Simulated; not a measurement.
Notes on ThS

```
CELL_PARAMETERS angstrom
0.00000 2.85399 2.85399
2.85399 0.00000 2.85399
2.85399 2.85399 0.00000
ATOMIC_POSITIONS crystal
Th 0.00000 0.00000 0.00000
S 0.50000 0.50000 0.50000
```

Single point with r2SCAN, no spin polarisation. Cutoff 500 eV, PAW datasets, 10×10×10 Γ-centred k mesh, fermi-dirac filling (width 0.1144 eV).

**Forces.** The forces vanish by the symmetry of the sites.
**Charges.** Bader charges in e: Th +1.74, S -1.74. In the mean Th gives up most and S takes most.
**Stress.** The pressure is 1.0 GPa (compression positive), so with the atoms held at these fractions the cell would first expand.
**Electronic structure.** It is a metal, with about 1 states/eV a cell as the mean within 0.25 eV of the Fermi level, mostly Th d (53 %) and Th f (36 %).
**Formation energy.** -2.04 eV an atom against the elements' usual phases (free molecules for gases, crystals otherwise, with no correction for O₂ or N₂), so it is bound against them; other compounds may still compete. Relaxing would lower it.

Origin: a known structure type with other elements, at an estimated volume, so it need not be a known compound. Caveats: many states at the Fermi level without spin polarisation, so a magnetic state may lie lower.

Run time: the run behind this (2 atoms in its input) took 18 s on one thread (processor not recorded). The program was a development build.
